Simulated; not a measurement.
This input for LaS (WC-type structure) was spoiled on purpose:

```yaml
crystal:
  lattice:
    - [3.978959845103, 2.886744567792e-11, 0.0]
    - [-1.989479922577, 3.445880306483, 0.0]
    - [0.0, 0.0, 3.7918766946]
  atoms:
    - { symbol: La, position: [-3.700743415525e-17, 0.0, 0.0] }
    - { symbol: S, position: [0.6666666666667, 0.3333333333333, 0.5] }
basis:
  ecutwfc: 500
  ecutrho_ratio: 4
kpoints:
  mp_grid: { grid: [10, 10, 10] }
hamiltonian:
  xc: r2scan
scf:
  occupations: { method: fermi_dirac, width: 2.0 }
  max_iter: 50
output:
  forces: true
  stress: true
```

Launched as:
```sh
dft run input.yaml --threads 2 --pin off --max-ram 2662MiB --backend cpu --events-out ev --progress --plain --runs-dir out
```

What the program printed:

```
SCF iter   1: F=—  HF=-7185.204596 eV  |F-HF|=—  |Δ(HF+E_count)|=         —  Δρ=1.18e-1  dr2=1.10e1  dr2_τ=8.19e-2
SCF iter   2: F=—  HF=-7183.512809 eV  |F-HF|=—  |Δ(HF+E_count)|=    1.69e0  Δρ=3.03e-2  dr2=4.14e-1  dr2_τ=2.20e-1
SCF iter   3: F=—  HF=-7183.465115 eV  |F-HF|=—  |Δ(HF+E_count)|=   4.77e-2  Δρ=1.43e-2  dr2=1.02e-1  dr2_τ=3.71e-3
SCF iter   4: F=—  HF=-7183.447994 eV  |F-HF|=—  |Δ(HF+E_count)|=   1.71e-2  Δρ=2.20e-3  dr2=1.65e-3  dr2_τ=1.84e-4
SCF iter   5: F=—  HF=-7183.448562 eV  |F-HF|=—  |Δ(HF+E_count)|=   5.67e-4  Δρ=7.29e-4  dr2=1.16e-4  dr2_τ=9.64e-6
SCF iter   6: F=—  HF=-7183.448704 eV  |F-HF|=—  |Δ(HF+E_count)|=   1.42e-4  Δρ=7.19e-5  dr2=2.87e-6  dr2_τ=3.06e-7
SCF iter   7: F=—  HF=-7183.448704 eV  |F-HF|=—  |Δ(HF+E_count)|=   9.28e-7  Δρ=2.28e-5  dr2=1.55e-7  dr2_τ=1.02e-8
SCF iter   8: F=-7183.448705 eV  HF=-7183.448705 eV  |F-HF|=2.24e-9  |Δ(HF+E_count)|=   6.91e-8  Δρ=5.14e-6  dr2=1.61e-8  dr2_τ=4.20e-10
```

```
SCF 1 converged in 8 iterations: F = -7183.448705 eV  dr2 = 1.61e-8
SCF converged after 8 iterations
Free energy (F): -7183.448705 eV
E sigma→0 (E₀):  -7174.794242 eV
Entropy (-TS):   -17.308925 eV (-8654.463 meV/atom)
Fermi energy:    10.009187 eV
--- Forces (eV/Å), atoms counted from 1 ---
  atom   1  La     0.00000000     0.00000000     0.00000000
  atom   2  S      0.00000000     0.00000000     0.00000000
--- Stress (GPa, compression-positive) ---
       16.038711       0.000000       0.000000
        0.000000      16.038711       0.000000
        0.000000       0.000000      19.274167
  P = ⅓ Tr σ = 17.1172 GPa (171.172 kbar)
```

Q: What is wrong with it?

A: A smearing of electronvolts. Against the sound input: scf.occupations: {"method": "gaussian", "width": 0.05} → {"method": "fermi_dirac", "width": 2.0} (the cap on iterations is only a precaution).

The run converged all the same; its pressure of 17 GPa shows the fault against the sound run's. Its energy lies 43 meV/atom from the sound one. It ran for 15 s on 2 threads of Arm Neoverse V2, on a shared host, peak memory 0.56 GiB. The run before the change (r²SCAN, 500 eV, 10×10×10 mesh) gave:

| run | P (GPa) | gap on the mesh (eV) | cell moment (μB) | largest force component (eV/Å) |
| --- | --- | --- | --- | --- |
| sound | 0.1 | metal | – | 0.000 |
| spoiled | 17.1 | metal | – | 0.000 |

This is a trial structure; measured cells of the compound in the Crystallography Open Database are in space group Fm-3m (rock salt).

Of that run: The cell is a metal with an odd number of electrons, and spin polarisation wasn't tried.
